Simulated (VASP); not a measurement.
Input of a VASP 6.6.1 run:

Contents of POSCAR:

```
ZnF2
1.0
    0.0000000000      2.4926535286      2.4926535286
    2.4926535286      0.0000000000      2.4926535286
    2.4926535286      2.4926535286      0.0000000000
Zn F
1 2
Direct
    0.0000000000      0.0000000000      0.0000000000
    0.2500000000      0.2500000000      0.2500000000
    0.7500000000      0.7500000000      0.7500000000
```

The input INCAR.step1:

```
SYSTEM = ZnF2
PREC = Accurate
ENCUT = 520
EDIFF = 1E-5
ISMEAR = 0
SIGMA = 0.01
LREAL = .False.
LASPH = .True.
NELM = 80
ALGO = Normal
ISIF = 2
LWAVE = .True.
LCHARG = .False.
NBANDS = 20
GGA = PE
```

INCAR.step2

```
SYSTEM = ZnF2
PREC = Accurate
ENCUT = 520
EDIFF = 1E-6
ISMEAR = 0
SIGMA = 0.01
LREAL = .False.
LASPH = .True.
NELM = 80
ALGO = Normal
ISIF = 2
LWAVE = .False.
LCHARG = .False.
GGA = PE
LHFCALC = .True.
HFSCREEN = 0.2079
PRECFOCK = Normal
NBANDS = 20
ISTART = 1
```

The input KPOINTS:

```
regular mesh
0
Gamma
  4 4 4
  0 0 0
```

Potentials or basis: VASP PAW PBE potentials, release 64 (Zn, F).

Run with:

```console
$ cat potpaw_PBE.64/Zn/POTCAR potpaw_PBE.64/F/POTCAR > POTCAR
$ cp INCAR.step1 INCAR
$ mpirun -np 1 vasp_std > vasp.out
$ cp INCAR.step2 INCAR
$ mpirun -np 1 vasp_std > vasp.out
```

**Question.** What does it give for the band gap on the k mesh?

**Answer.** 5.84 eV, indirect (least direct gap 6.86 eV).

**Question.** Predict the pressure.

**Answer.** 3.1 GPa.

Caveat: the k mesh is coarse (spacing up to 0.55 Å⁻¹), so the values aren't converged, least of all with exact exchange; the PAW data sets were made with another functional, which shifts forces and pressure a little. A k mesh can miss the band edges.

Run time: the HSE06 single point behind this (3 atoms in its input) took 15 min on one MPI rank of Intel Xeon Platinum 8375C (Ice Lake). The host was shared, so the time is rough.
